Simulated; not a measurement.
Level of theory: DFT PBE, scalar-relativistic, plane waves, PAW. Settings: cutoff 420 eV, Γ-centred meshes spaced at most about 0.3 Å⁻¹, and about 0.25 Å⁻¹ or finer for metals (2π included), Gaussian smearing. No spin polarisation in the final relaxations.

Temperature and zero-point effects are left out. All come from trial cells, and lower structures may exist.

Problem. Order these relaxed structures of Ti₂SiN₃ by energy, lowest first, with the energy over the lowest of them.
A.

```
Ti Si N
1.0
    -1.46069    1.46069    6.34715
     1.46069   -1.46069    6.34715
     1.46069    1.46069   -6.34715
Ti Si N
2 1 3
Direct
  0.67569 0.67569 0.00000
  0.32431 0.32431 0.00000
  0.00000 0.00000 0.00000
  0.85637 0.85637 0.00000
  0.50000 0.50000 0.00000
  0.14363 0.14363 0.00000
```

B.

```
Ti Si N
1.0
     2.89680    0.00000    0.00000
    -1.44840    2.50870    0.00000
     0.00000    0.00000    7.50757
Ti Si N
2 1 3
Direct
  0.33333 0.66667 0.65357
  0.66667 0.33333 0.34643
  0.00000 0.00000 0.00000
  0.00000 0.00000 0.50000
  0.33333 0.66667 0.13558
  0.66667 0.33333 0.86442
```

Solution. B (0 meV/atom), A (52 meV/atom). Forms: B Ti and Si ordered on rock salt sites, P-3m1; A Ti and Si ordered on rock salt sites, I4/mmm. Counting N atoms around Si and Ti (those within 1.25 times the shortest such distance or 1.15 times the sum of covalent radii; a plus sign parts nearer from farther groups): B has Ti 3+3, Si 6; A has Ti 6, Si 2+4.

With atoms moved at random, P-3m1 came back. Other cells relaxed within their symmetry can be saddle points. Some types were kept out of the candidates beforehand, so the set may lack a known form.

Run times: of two of the runs behind this (PBE cell relaxation; inputs of 6 atoms), the shorter took 29 s of wall time and the longer 2.2 min, on one thread of Intel Xeon Platinum 8488C (Sapphire Rapids). Launch command: `dft run input.yaml --threads 1 --pin off --max-ram 2560MiB --backend cpu --events-out ev --progress --plain --runs-dir out`. The hosts were shared, and the program was a development build.
